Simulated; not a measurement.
## BaO₂: how the result moves with the method

Structure: BaO2 in a typed cell, space group I4/mmm, 3 atoms, 17.30 Å³ an atom.

```xyz
3
Lattice="-1.9350 1.9350 3.4650 1.9350 -1.9350 3.4650 1.9350 1.9350 -3.4650" Properties=species:S:1:pos:R:3 pbc="T T T"
Ba    0.0000    0.0000    0.0000
O     0.0000    0.0000    2.7300
O     0.0000    0.0000    4.2000
```

Method: PBE, scalar-relativistic, point nuclei, basis target 0.25 meV an atom; all-electron LAPW (development build of 0.2). Sampling: 6×6×6 Γ-centred k-points, fixed occupations. No spin polarisation. The k mesh is on the coarse side. Atoms are numbered as listed.

Task: What forces and stress does this run give?

Result: 
Forces (eV/Å): Ba1 (0.000, 0.000, 0.000); O2 (0.000, 0.000, -0.539); O3 (0.000, 0.000, 0.539).

Stress tensor (GPa, compression positive), pressure -0.64 GPa:
```
-1.62  0.00  0.00
 0.00 -1.62  0.00
 0.00  0.00  1.32
```

Task: The same cell and mesh with Dirac core shells (Ba 2p 3d 3p): how does the result move from the first run?

Result: The pressure stays at -0.64 GPa, and the forces stay within 0.001 eV/Å.

Of two timed runs behind this (PBE single point; inputs of 3 atoms), the shorter took 38 s of wall time and the longer 41 s, on one thread (processor not recorded). Launch command: `dft run in.yaml --backend cpu --pin off --plain --threads 1 --events-out e.ndjson --runs-dir o`. The hosts were shared with other jobs, which can slow a run.
